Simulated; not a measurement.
## NaFeO2-type CsAcS2, explained

The computed numbers are results of PBEsol, scalar-relativistic (no spin polarisation) in a plane-wave PAW code at 600 eV, 6×6×6 k-mesh, Gaussian smearing of 0.05 eV; PAW files: the program's generated set soft_2.

The start was a prototype's sites filled with these elements, not a measured cell.

The relaxed structure (symmetry read at 0.01 Å). The structure is trigonal, space group R-3m (No. 166). Conventional cell: a = 4.426 Å, b = 4.426 Å, c = 23.908 Å, α = 90.00°, β = 90.00°, γ = 120.00°. Around Cs (site symmetry -3m) lie 6 S at 3.53 Å. Ac (site symmetry -3m) has 6 S at 2.99 Å as nearest neighbours. S (site symmetry 3m) is surrounded by 3 Ac at 2.99 Å. (Neighbours are counted to 15 % beyond the shortest distance.)

Q: Should it be a metal or an insulator?

A: Formal charges Cs⁺, Ac³⁺, S²⁻ balance and leave closed shells on every ion, so a band insulator is expected, and the gap is 2.55 eV.

Q: What kind of gap is it?

A: It is indirect by only 0.05 eV, as good as direct: 2.55 eV. Within 0.6 eV of the edges the projected states are 85 % S 3p at the top of the valence band and 75 % Ac 6d at the bottom of the conduction band. Crossing the gap moves an electron from the anion's filled p shell to the metal's empty orbitals, as in ionic insulators.

Q: What fixes the bond lengths?

A: Shannon's ionic radii give a check on the bond lengths: Cs⁺ with 6 neighbours 1.67 Å + S²⁻ 1.84 Å = 3.51 Å against a computed mean of 3.53 Å; Ac³⁺ with 6 neighbours 1.12 Å + S²⁻ 1.84 Å = 2.96 Å against a computed mean of 2.99 Å. Sums and bonds agree within 3 %, so ion sizes set the bond lengths.

Q: How stiff is it, in energy terms?

A: B0·V0 = 37.1 GPa × 33.80 Å³ = 7.83 eV/atom sets the scale: near the minimum ΔE ≈ ½ B0 V0 x², with x = V/V0 − 1, and a pressure of 0.4 GPa squeezes the volume by about 1 %. At the ends of the curve: x = −4.0 % predicts 6.3 meV/atom and the run gives 6.8; x = +4.0 % predicts 6.3 meV/atom and the run gives 5.8. The curve is steeper than the parabola on the compressed side and flatter on the expanded side: the bulk modulus rises with pressure.

All results together:

```
Volume                                                : 33.80 Å³/atom
Band gap                                              : 2.55 eV
Smallest direct gap                                   : 2.60 eV
f electrons (orthogonalised atomic orbitals)          : Ac 0.54
Formation energy from the elements (0 K, uncorrected) : -1.89 eV/atom
Bulk modulus (Birch–Murnaghan)                        : 37 GPa
Pressure derivative B0′                               : 5.0
```

Kohn–Sham gaps of semilocal functionals lie under measured ones, often by a third or more. For elements this heavy, spin–orbit coupling would shift levels and gaps; it isn't included here.

Wall times with 4 atoms in the input, where recorded: PBEsol fixed-volume relaxation (4 runs), 16 to 20 s each; PBEsol single point, 22 s. They ran on 4 threads (processor not recorded). Launch command: `dft run input.yaml --threads 4 --pin off --max-ram 4096MiB --backend cpu --events-out ev --progress --plain --runs-dir out`. Each time covers all that its run computed. The program was a development build.
